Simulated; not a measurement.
**SiO2: rattled cells**

This session takes SiO2 and sets out to compute energies and forces of randomly disturbed cells.

Computed with an electronic-structure code (DFT PBEsol, scalar-relativistic, plane waves, PAW, unless a step's input says otherwise).

**1. The structure to begin with**

Symmetry: Cmcm, No. 63, orthorhombic system. Conventional cell: a = 7.531 Å, b = 16.257 Å, c = 5.251 Å, α = 90.00°, β = 90.00°, γ = 90.00°. Around Si (site symmetry m) lie 4 O at 1.61 to 1.62 Å. Around Si (site symmetry m2m) lie 4 O at 1.61 Å. O (site symmetry -1) is surrounded by 2 Si at 1.61 Å. O (site symmetry m) is surrounded by 2 Si at 1.61 Å. O (site symmetry m2m) is surrounded by 2 Si at 1.62 Å. Around O (site symmetry 2/m) lie 2 Si at 1.61 Å.

Structure file:

```cif
data_structure
_symmetry_space_group_name_H-M 'Cmcm'
_symmetry_Int_Tables_number 63
_cell_length_a 7.5308
_cell_length_b 16.2569
_cell_length_c 5.2514
_cell_angle_alpha 90.000
_cell_angle_beta 90.000
_cell_angle_gamma 90.000
_cell_volume 642.92
loop_
_atom_site_label
_atom_site_type_symbol
_atom_site_symmetry_multiplicity
_atom_site_Wyckoff_symbol
_atom_site_fract_x
_atom_site_fract_y
_atom_site_fract_z
_atom_site_occupancy
Si1 Si 8 g 0.20645 0.19617 0.75000 1
Si2 Si 4 c 0.50000 0.05698 0.75000 1
O1 O 8 d 0.25000 0.25000 0.00000 1
O2 O 8 g 0.32313 0.11315 0.75000 1
O3 O 4 c 0.00000 0.16927 0.75000 1
O4 O 4 b 0.50000 0.00000 0.50000 1
```

It goes back to an entry of the Materials Project, which need not be the stable form.

It is the result of an earlier relaxation at this level (volume 17.86 Å³/atom; gap on the mesh: 5.52 eV).

**2. Zero of energy**

Reference values: F = -10479.4968 eV; pressure 0.00 GPa; largest force 0.001 eV/Å; gap on the mesh 5.52 eV. It was computed beforehand with the settings of the runs below.

**3. Next: rattled cells**

All atoms are moved at random with no net shift, in some cells together with a random strain.

**4. rms move = 0.395 Å**

input.yaml

```yaml
crystal:
  lattice:
    - [3.7406116927, -8.2398777414, 0.0068705473]
    - [3.7629696134, 8.2502347457, -0.0301094525]
    - [-0.0162050887, -0.0119455292, 5.2486536626]
  atoms:
    - { symbol: Si, position: [0.0329438933, 0.4034296359, 0.2961354967] }
    - { symbol: Si, position: [0.3749853228, -0.0196905702, 0.7786567306] }
    - { symbol: Si, position: [0.6303400633, 1.0026920402, 0.2546382407] }
    - { symbol: Si, position: [0.954022158, 0.5130042733, 0.7242067362] }
    - { symbol: Si, position: [0.4381950606, 0.6083041873, 0.3065237727] }
    - { symbol: Si, position: [0.566214569, 0.4082488456, 0.7870979882] }
    - { symbol: O, position: [-0.0010112466, 0.5062690823, 0.4970578812] }
    - { symbol: O, position: [0.4944325035, -0.0312952547, 0.5285074397] }
    - { symbol: O, position: [0.4530568861, -0.0014223833, -0.0362865358] }
    - { symbol: O, position: [0.0019897144, 0.4540261381, -0.0011360754] }
    - { symbol: O, position: [0.2173302005, 0.4554079518, 0.2392461134] }
    - { symbol: O, position: [0.3954494348, 0.2071709718, 0.7225467584] }
    - { symbol: O, position: [0.5846395337, 0.8054870011, 0.23680347] }
    - { symbol: O, position: [0.8577702006, 0.6455961458, 0.7239190185] }
    - { symbol: O, position: [0.8010867756, 0.1171151151, 0.3241638977] }
    - { symbol: O, position: [0.1642608413, 0.8399383941, 0.729589637] }
    - { symbol: O, position: [0.5101944966, 0.5334099284, -0.0715318677] }
    - { symbol: O, position: [0.5240995924, 0.5523084976, 0.459861298] }
basis:
  ecutwfc: 420
kpoints:
  mp_grid: { grid: [4, 4, 4] }
hamiltonian:
  xc: pbesol
scf:
  occupations: { method: gaussian, width: 0.05 }
output:
  forces: true
  stress: true
  eigenvalues: true
```

Started as:

```sh
$ dft run input.yaml --threads 4 --pin off --max-ram 9216MiB --backend cpu --events-out ev --progress --plain --runs-dir out
```

Output, shortened:

```text
Warning: RAYON_NUM_THREADS=4 ignored (pool sized by the plan → 4); use --threads N
[...]
Pseudopotentials: kind: paw
Pseudopotential: Si, paw, valence charge 4, recommended cutoff 420 eV (normal), Si.paw
Pseudopotential: O, paw, valence charge 6, recommended cutoff 420 eV (normal), O.paw
Functional definition: PBEsol
[...]
Crystal: 18 atoms, lattice volume = 324.715 Å³
Basis set: ecut = 420 eV, 6371 PW (Γ), exchange–correlation on 128×128×72 points (8 copies of the dense FFT grid, shifted against one another)
Bands: 66, of which v1, the nominal top of the filled ones, is band 48 counted from 1 (47 counted from 0)
Symmetry: 1 space group operations
Space group: P1 (ITA 1), of the structure as read, at distance tolerance 6.9e-5 Å
k-points: 36 of 64 (time reversal used)
[...]
SCF iter   1: F=—  HF=-10438.198762 eV  |F-HF|=—  |Δ(HF+E_count)|=         —  Δρ=1.53e-2  dr2=8.78e-1  ethr=1.77e-3  ⟨swp⟩=6.6  Hψ=12319  notcnv=0  defer=261
[...]
SCF iter  12: F=-10438.029535 eV  HF=-10438.029535 eV  |F-HF|=8.55e-9  |Δ(HF+E_count)|=   4.46e-8  Δρ=2.68e-6  dr2=1.89e-8  ethr=1.04e-10  ⟨swp⟩=12.3  Hψ=8131  notcnv=0
[...]
SCF converged after 12 iterations
Free energy (F): -10438.029535 eV
[...]
E sigma→0 (E₀):  -10438.029086 eV
Entropy (-TS):   -0.000899 eV (-0.050 meV/atom)
Fermi energy:    2.227407 eV
[...]
--- Forces (eV/Å), atoms counted from 1 ---
  atom   1  Si    -8.43993798     4.89003496    -4.57472191
  atom   2  Si   -13.73301781    26.04228863   -54.44014636
  atom   3  Si   -38.93225877    20.53833504    -8.16923550
  atom   4  Si     1.48210106    18.04057095    32.42573645
  atom   5  Si    -6.93163479    -5.26108835    -2.23881050
  atom   6  Si    10.17910060     8.30023884     1.33712103
  atom   7  O      2.45854386   -11.30797485   -27.55147411
  atom   8  O      0.82421688    -0.33338108    -2.52570412
[...]
--- Stress (GPa, compression-positive) ---
       40.987959     -18.325897      16.005830
      -18.325899      12.979853     -10.062875
       16.005821     -10.062878      42.530057
  P = ⅓ Tr σ = 32.1660 GPa (321.660 kbar)
--- Band table (eV; the first three rows and the last of 36) ---
[...]
```

Run time: 23 s. Hardware: 4 threads of Arm Neoverse V2, shared host; peak memory 1.1 GiB.

**5. Variant: ecutwfc 200 eV**

input.yaml, as its differences from that of step 4:

```diff
@@ -25,3 +25,3 @@
 basis:
-  ecutwfc: 420
+  ecutwfc: "200 eV"
 kpoints:
@@ -34,3 +34,3 @@
   forces: true
+  eigenvalues: true
   stress: true
-  eigenvalues: true
```

Started as:

```sh
$ dft run input.yaml --threads 4 --pin off --max-ram 9216MiB --backend cpu --events-out ev --progress --plain --runs-dir out
```

Output, shortened:

```text
Warning: basis.ecutwfc = 200 eV is below the records' recommended 420 eV, and the density's cutoff is lower with it unless basis.ecutrho_ratio is high enough to keep the records' density cutoff: compare with a run at a higher cutoff
Warning: RAYON_NUM_THREADS=4 ignored (pool sized by the plan → 4); use --threads N
[...]
[... 4 set-up lines as earlier in the session ...]
[...]
Crystal: 18 atoms, lattice volume = 324.715 Å³
Basis set: ecut = 200 eV, 2069 PW (Γ), exchange–correlation on 90×90×50 points (8 copies of the dense FFT grid, shifted against one another)
Bands: 66, of which v1, the nominal top of the filled ones, is band 48 counted from 1 (47 counted from 0)
[... 2 set-up lines as earlier in the session ...]
k-points: 36 of 64 (time reversal used)
[...]
SCF iter  13: F=-10359.151108 eV  HF=-10359.151108 eV  |F-HF|=1.28e-8  |Δ(HF+E_count)|=   3.66e-8  Δρ=3.35e-6  dr2=3.32e-8  ethr=1.04e-10  ⟨swp⟩=14.1  Hψ=12257  notcnv=0
[...]
SCF converged after 13 iterations
Free energy (F): -10359.151108 eV
[...]
E sigma→0 (E₀):  -10359.150200 eV
Entropy (-TS):   -0.001816 eV (-0.101 meV/atom)
Fermi energy:    2.283042 eV
[...]
--- Forces (eV/Å), atoms counted from 1 ---
  atom   1  Si    -7.66719742     4.43925824    -3.80391781
  atom   2  Si   -15.74738303    27.86137782   -56.90046746
  atom   3  Si   -40.17106871    20.89228996    -9.43249885
  atom   4  Si     1.47747837    17.65070354    32.32285732
  atom   5  Si    -6.57891805    -5.09455387    -2.10792097
  atom   6  Si     9.36078215     7.50209049     0.97251639
  atom   7  O      2.54791181   -11.29423304   -28.12451217
  atom   8  O      1.05115142    -0.58906953    -2.31923353
[...]
--- Stress (GPa, compression-positive) ---
       39.940643     -18.524459      16.112878
      -18.524458      14.304298      -9.554579
       16.112871      -9.554591      45.262157
  P = ⅓ Tr σ = 33.1690 GPa (331.690 kbar)
--- Band table (eV; the first three rows and the last of 36) ---
[...]
```

It took 11 s on 4 threads of Arm Neoverse V2, shared host; peak memory 0.54 GiB.

| run | ending | energy change | pressure (GPa) | gap (eV) | force (eV/Å) | cycles | time |
| --- | --- | --- | --- | --- | --- | --- | --- |
| step 4 | converged | 0 | 32.2 | 0.11 | 68.09 | 12 | 23 s |
| variant | converged | +4.38 eV/atom | 33.2 | 0.02 | 71.51 | 13 | 11 s |

Changing the cutoff moves the energy by +4.38 eV/atom, and the pressure goes from 32.2 to 33.2 GPa, the gap on the mesh goes from 0.11 to 0.02 eV and the largest force goes from 68.09 to 71.51 eV/Å. The lower cutoff gives the higher energy: the smaller basis describes the state less well. The log warns that the cutoff is under what these potentials recommend, so the shift is basis error. Cost: 13 SCF cycles against 12, 11 s against 23 s. These settings are too coarse to quote as the system's properties.

**6. rms move = 0.530 Å**

input.yaml

```yaml
crystal:
  lattice:
    - [3.8191123822, -8.0438732126, 0.0794656812]
    - [3.7536830556, 8.0135639624, 0.0074489218]
    - [0.0606077973, -0.0232633399, 5.2073698458]
  atoms:
    - { symbol: Si, position: [-0.1042016415, 0.337535946, 0.2404302914] }
    - { symbol: Si, position: [0.4630315655, 0.0337538632, 0.8176187881] }
    - { symbol: Si, position: [0.6355332022, 0.9842790488, 0.2216869705] }
    - { symbol: Si, position: [1.0165683642, 0.6182009318, 0.6408116048] }
    - { symbol: Si, position: [0.5815465538, 0.6579576419, 0.1922522598] }
    - { symbol: Si, position: [0.5648521809, 0.4164332871, 0.8425572885] }
    - { symbol: O, position: [-0.0626069219, 0.4849959149, 0.5524082993] }
    - { symbol: O, position: [0.4788662765, -0.013054109, 0.4376728116] }
    - { symbol: O, position: [0.4629683275, 0.0109946917, -0.0168312725] }
    - { symbol: O, position: [-0.0109417307, 0.4900011402, 0.0919711107] }
    - { symbol: O, position: [0.1952827022, 0.4475592147, 0.299093535] }
    - { symbol: O, position: [0.4568263608, 0.2374656848, 0.7759266119] }
    - { symbol: O, position: [0.5672225352, 0.8011309065, 0.2290629691] }
    - { symbol: O, position: [0.7625302702, 0.515938744, 0.6177443684] }
    - { symbol: O, position: [0.8345571522, 0.123235714, 0.2747489499] }
    - { symbol: O, position: [0.1859769193, 0.8379311335, 0.8112748671] }
    - { symbol: O, position: [0.4653010598, 0.5132851294, 0.0381065113] }
    - { symbol: O, position: [0.5066868239, 0.5023551165, 0.4334640352] }
basis:
  ecutwfc: 420
kpoints:
  mp_grid: { grid: [4, 4, 4] }
hamiltonian:
  xc: pbesol
scf:
  occupations: { method: gaussian, width: 0.05 }
output:
  forces: true
  stress: true
  eigenvalues: true
```

Started as:

```sh
$ dft run input.yaml --threads 4 --pin off --max-ram 9216MiB --backend cpu --events-out ev --progress --plain --runs-dir out
```

Output, shortened:

```text
[...]
SCF converged after 20 iterations
Free energy (F): -10368.351917 eV
[...]
E sigma→0 (E₀):  -10368.348202 eV
Entropy (-TS):   -0.007429 eV (-0.413 meV/atom)
Fermi energy:    2.322523 eV
[...]
--- Forces (eV/Å), atoms counted from 1 ---
  atom   1  Si   -12.52715666   -10.63085636    17.80758566
  atom   2  Si    14.18074381    55.26130119  -231.29696591
  atom   3  Si     1.95825568    24.96975023     1.40740454
  atom   4  Si    93.48735342    53.09761265    58.34909895
  atom   5  Si     7.16776655   -12.93627148    17.45150229
  atom   6  Si    26.93191058    15.36775961     3.41165966
  atom   7  O    -90.00766741   -60.12862073   -57.75984823
  atom   8  O      2.18836199    -1.38621319     2.88243137
[...]
--- Stress (GPa, compression-positive) ---
       84.147711      47.412279      21.252904
       47.412275      42.368503     -12.682368
       21.252896     -12.682380     121.867770
  P = ⅓ Tr σ = 82.7947 GPa (827.947 kbar)
--- Band table (eV; the first three rows and the last of 36) ---
[...]
```

It took 40 s on 4 threads of Arm Neoverse V2, shared host; peak memory 1.1 GiB.

**7. rms move = 0.243 Å**

input.yaml

```yaml
crystal:
  lattice:
    - [4.0634613992, -7.8043762179, -0.2259149633]
    - [3.5751253846, 7.5781611676, 0.1438107418]
    - [-0.0572533941, 0.1194312936, 5.1720284523]
  atoms:
    - { symbol: Si, position: [0.0342398641, 0.4229469533, 0.249520392] }
    - { symbol: Si, position: [0.3969259291, 0.0125266326, 0.7530806944] }
    - { symbol: Si, position: [0.6066101027, 1.0100013501, 0.2118818702] }
    - { symbol: Si, position: [1.008433012, 0.5960980043, 0.7471957282] }
    - { symbol: Si, position: [0.4401896336, 0.5614874255, 0.2198691943] }
    - { symbol: Si, position: [0.5511095101, 0.4511691788, 0.7073876799] }
    - { symbol: O, position: [-0.0050208081, 0.4876839111, 0.5262255619] }
    - { symbol: O, position: [0.4679714705, -0.036776004, 0.4953636243] }
    - { symbol: O, position: [0.5074210644, 0.0089708697, 0.0338517236] }
    - { symbol: O, position: [-0.0270341329, 0.5005870821, -0.0195195009] }
    - { symbol: O, position: [0.2542107407, 0.459860547, 0.2334791271] }
    - { symbol: O, position: [0.4547743229, 0.2332405806, 0.7735451936] }
    - { symbol: O, position: [0.5465433139, 0.7678554424, 0.2339119543] }
    - { symbol: O, position: [0.8246507171, 0.5741063521, 0.7547250268] }
    - { symbol: O, position: [0.8211743313, 0.1633716698, 0.2897666488] }
    - { symbol: O, position: [0.1375619841, 0.83809271, 0.7884973236] }
    - { symbol: O, position: [0.4701116386, 0.4477088304, -0.0349425088] }
    - { symbol: O, position: [0.510127306, 0.5010684642, 0.5361602669] }
basis:
  ecutwfc: 420
kpoints:
  mp_grid: { grid: [4, 4, 4] }
hamiltonian:
  xc: pbesol
scf:
  occupations: { method: gaussian, width: 0.05 }
output:
  forces: true
  stress: true
  eigenvalues: true
```

Started as:

```sh
$ dft run input.yaml --threads 4 --pin off --max-ram 9216MiB --backend cpu --events-out ev --progress --plain --runs-dir out
```

Output, shortened:

```text
Warning: RAYON_NUM_THREADS=4 ignored (pool sized by the plan → 4); use --threads N
[...]
[... 4 set-up lines as earlier in the session ...]
[...]
Crystal: 18 atoms, lattice volume = 303.373 Å³
Basis set: ecut = 420 eV, 5939 PW (Γ), exchange–correlation on 120×120×72 points (8 copies of the dense FFT grid, shifted against one another)
Bands: 66, of which v1, the nominal top of the filled ones, is band 48 counted from 1 (47 counted from 0)
[... 1 set-up line as earlier in the session ...]
Space group: P1 (ITA 1), of the structure as read, at distance tolerance 6.7e-5 Å
k-points: 36 of 64 (time reversal used)
[...]
SCF iter  10: F=-10446.591628 eV  HF=-10446.591628 eV  |F-HF|=6.90e-9  |Δ(HF+E_count)|=   3.51e-8  Δρ=1.44e-6  dr2=1.00e-8  ethr=1.04e-10  ⟨swp⟩=12.6  Hψ=8868  notcnv=0
[...]
SCF converged after 10 iterations
Free energy (F): -10446.591628 eV
[...]
E sigma→0 (E₀):  -10446.591628 eV
Fermi energy:    3.248602 eV
[...]
--- Forces (eV/Å), atoms counted from 1 ---
  atom   1  Si    -2.81799651     0.36753403    -0.04572261
  atom   2  Si    -1.84417723     1.05732893    -1.23775975
  atom   3  Si     7.17324249   -23.07030239    31.31076502
  atom   4  Si     8.41300451    11.55617399    -6.84080679
  atom   5  Si     8.79102039   -22.30225971    -3.19243240
  atom   6  Si     4.83034862   -50.07772631    61.72219421
  atom   7  O     -0.82543700    -7.48112878   -10.43367463
  atom   8  O      0.62041318     0.27285318     0.91618900
[...]
--- Stress (GPa, compression-positive) ---
       21.304836       1.092334       3.335057
        1.092329      38.476389     -35.366923
        3.335062     -35.366924      54.344363
  P = ⅓ Tr σ = 38.0419 GPa (380.419 kbar)
--- Band table (eV; the first three rows and the last of 36) ---
[...]
```

It took 19 s on 4 threads of Arm Neoverse V2, shared host; peak memory 1 GiB.

**8. rms move = 0.321 Å**

input.yaml

```yaml
crystal:
  lattice:
    - [3.8545784288, -8.0496606394, 0.0863369789]
    - [3.7599950878, 8.0058461866, -0.1001577863]
    - [-0.0096376059, -0.0602427983, 5.1899702789]
  atoms:
    - { symbol: Si, position: [-0.0273258217, 0.3545371268, 0.2335365309] }
    - { symbol: Si, position: [0.4045988479, -0.0117557643, 0.7369745617] }
    - { symbol: Si, position: [0.6225344284, 1.0095340012, 0.1382491257] }
    - { symbol: Si, position: [0.9673183391, 0.556406399, 0.7716307073] }
    - { symbol: Si, position: [0.4116359053, 0.5521093714, 0.2302386502] }
    - { symbol: Si, position: [0.6007207388, 0.4753709144, 0.7269966979] }
    - { symbol: O, position: [0.0265265408, 0.5197499552, 0.5090381735] }
    - { symbol: O, position: [0.5359473307, -0.0019899307, 0.4881571408] }
    - { symbol: O, position: [0.4474139467, -0.0089144618, 0.0195263745] }
    - { symbol: O, position: [-0.0393389577, 0.4963303172, 0.0621581827] }
    - { symbol: O, position: [0.2301725492, 0.4326557359, 0.2405388417] }
    - { symbol: O, position: [0.4200691014, 0.2015208381, 0.7733640091] }
    - { symbol: O, position: [0.5593723043, 0.810732025, 0.2516540383] }
    - { symbol: O, position: [0.8010978503, 0.556312668, 0.7477627461] }
    - { symbol: O, position: [0.8150519697, 0.1465795674, 0.3090241967] }
    - { symbol: O, position: [0.1995593955, 0.8836140841, 0.7677088989] }
    - { symbol: O, position: [0.5094128673, 0.5196622798, 0.0279067575] }
    - { symbol: O, position: [0.5152326639, 0.5075448734, 0.4655343664] }
basis:
  ecutwfc: 420
kpoints:
  mp_grid: { grid: [4, 4, 4] }
hamiltonian:
  xc: pbesol
scf:
  occupations: { method: gaussian, width: 0.05 }
output:
  forces: true
  stress: true
  eigenvalues: true
```

Started as:

```sh
$ dft run input.yaml --threads 4 --pin off --max-ram 9216MiB --backend cpu --events-out ev --progress --plain --runs-dir out
```

Output, shortened:

```text
Warning: RAYON_NUM_THREADS=4 ignored (pool sized by the plan → 4); use --threads N
[...]
[... 4 set-up lines as earlier in the session ...]
[...]
Crystal: 18 atoms, lattice volume = 317.197 Å³
Basis set: ecut = 420 eV, 6193 PW (Γ), exchange–correlation on 120×120×72 points (8 copies of the dense FFT grid, shifted against one another)
Bands: 66, of which v1, the nominal top of the filled ones, is band 48 counted from 1 (47 counted from 0)
[... 1 set-up line as earlier in the session ...]
Space group: P1 (ITA 1), of the structure as read, at distance tolerance 6.8e-5 Å
k-points: 36 of 64 (time reversal used)
[...]
SCF converged after 11 iterations
Free energy (F): -10457.765756 eV
[...]
E sigma→0 (E₀):  -10457.765731 eV
Entropy (-TS):   -0.000049 eV (-0.003 meV/atom)
Fermi energy:    1.972836 eV
[...]
--- Forces (eV/Å), atoms counted from 1 ---
  atom   1  Si     9.97593826     0.40440412     3.57666641
  atom   2  Si     8.76363130     0.75841044    -8.45025594
  atom   3  Si    -5.71595710     0.52980397     5.48077730
  atom   4  Si     6.84885931    -1.29911024    -0.54869024
  atom   5  Si    33.13233379   -14.05982374     2.82785720
  atom   6  Si   -13.44844998     8.77944140     0.66080545
  atom   7  O     -1.93485818    -3.12009444    -1.88024291
  atom   8  O     -0.98896553     3.44900839     3.73886215
[...]
--- Stress (GPa, compression-positive) ---
       24.879607     -17.197461       1.098406
      -17.197462       9.090434      -1.742325
        1.098399      -1.742319       2.747674
  P = ⅓ Tr σ = 12.2392 GPa (122.392 kbar)
--- Band table (eV; the first three rows and the last of 36) ---
[...]
```

Run time: 21 s. Hardware: 4 threads of Arm Neoverse V2, shared host; peak memory 1 GiB.

**9. Results of the scan**

All points in order; energies are free energies above the reference cell:

| rms move (Å) | ΔE (meV/atom) | largest force (eV/Å) | shortest distance (Å) | pressure (GPa) | gap on the mesh (eV) |
| --- | --- | --- | --- | --- | --- |
| 0.000 | 0.0 | 0.00 | 1.61 | 0.0 | 5.52 |
| 0.243 | 1828.1 | 84.26 | 1.10 | 38.0 | 2.81 |
| 0.321 | 1207.3 | 38.78 | 1.25 | 12.2 | 0.19 |
| 0.395 | 2303.7 | 68.09 | 1.15 | 32.2 | 0.11 |
| 0.530 | 6174.7 | 238.23 | 0.89 | 82.8 | 0.04 |

**10. Summary of results**

| quantity | value |
| --- | --- |
| costliest cell | 6174.7 meV/atom at an rms move of 0.530 Å |
| step 5, run with ecutwfc 200 eV (against step 4) | +4.38 eV/atom; the pressure goes from 32.2 to 33.2 GPa; the gap on the mesh goes from 0.11 to 0.02 eV |

What this shows: The cost runs from 1207.3 to 6174.7 meV/atom. Energy over the square of the rms move lies between 11.7 and 30.9 eV/Å² per atom; a harmonic solid under isotropic random moves would keep it roughly constant, while strain and close contacts change it. The gap on the mesh stays between 0.04 and 5.52 eV. Spin polarisation is off in the runs that give these values; a magnetic solution could lie lower. Where forces pass 15 eV/Å atoms stand far too close, the PAW spheres overlap strongly and those numbers are rough.
